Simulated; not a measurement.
Computed with DFT PBE, scalar-relativistic, plane waves, PAW. All cells share a 420 eV cutoff and Γ-centred k meshes spaced about 0.3 Å⁻¹ or finer (0.25 for metals, 2π included). No spin polarisation.

These are static total energies at zero pressure.

Compare these two cells of KCaZn4, each relaxed at this level.

A.

```
CELL_PARAMETERS angstrom
0.00000 4.05369 4.05369
4.05369 0.00000 4.05369
4.05369 4.05369 0.00000
ATOMIC_POSITIONS crystal
K 0.75000 0.75000 0.75000
Ca 0.00000 0.00000 0.00000
Zn 0.37401 0.37401 0.37401
Zn 0.87796 0.37401 0.37401
Zn 0.37401 0.37401 0.87796
Zn 0.37401 0.87796 0.37401
```

B.

```
CELL_PARAMETERS angstrom
4.21764 0.00000 0.00000
0.00000 4.55801 0.00000
0.00000 0.00000 7.81125
ATOMIC_POSITIONS crystal
K 0.00000 0.00000 0.00000
Ca 0.00000 0.50000 0.50000
Zn 0.50000 0.00000 0.66139
Zn 0.50000 0.50000 0.17492
Zn 0.50000 0.50000 0.82508
Zn 0.50000 0.00000 0.33861
```

Task: Which is lower in energy, and by how much?

Result: B is lower, by 15 meV/atom. A has space group F-43m (No. 216), 22.2 Å³/atom and no gap on its mesh; B has space group Pmmm (No. 47), 25.0 Å³/atom and no gap. Counting all near atoms (those within 1.25 times the shortest distance at each site; a plus sign parts nearer from farther groups), A has K 16, Ca 16, Zn 6+6 and B has K 12+2, Ca 12, Zn 3. The lower one is the more open, so pressure narrows the difference. In A, around K lie 12 Zn at 3.36 Å and 4 Ca at 3.51 Å; Ca is surrounded by 12 Zn at 3.36 Å and 4 K at 3.51 Å; Zn has 6 Zn at 2.84–2.89 Å, 3 Ca at 3.36 Å and 3 K at 3.36 Å. In B, K has 12 Zn at 3.38–3.39 Å and 2 K at 4.22 Å; around Ca lie 12 Zn at 3.30–3.35 Å; around Zn on its first site lie 3 Zn at 2.52–2.61 Å, 4 Ca at 3.35 Å and 2 K at 3.38 Å; 1 more site not described. Both come from trial cells of a structure search, whose lowest cell (P6/mmm, 25.9 Å³/atom) lies 60 meV/atom below the lower of the two.

For metals, differences of a few meV/atom aren't resolved. Cells relaxed within their symmetry can be saddle points. Some types were kept out of the candidates beforehand, so the set may lack a known form.

Run times: 3 of the runs behind this (PBE cell relaxation; inputs of 6 atoms) needed 68 s to 3.4 min of wall time each, on one thread of Arm Neoverse V1. Launch command: `dft run input.yaml --threads 1 --pin off --max-ram 2560MiB --backend cpu --events-out ev --progress --plain --runs-dir out`. The hosts were shared, so the times are rough. The program was a development build.
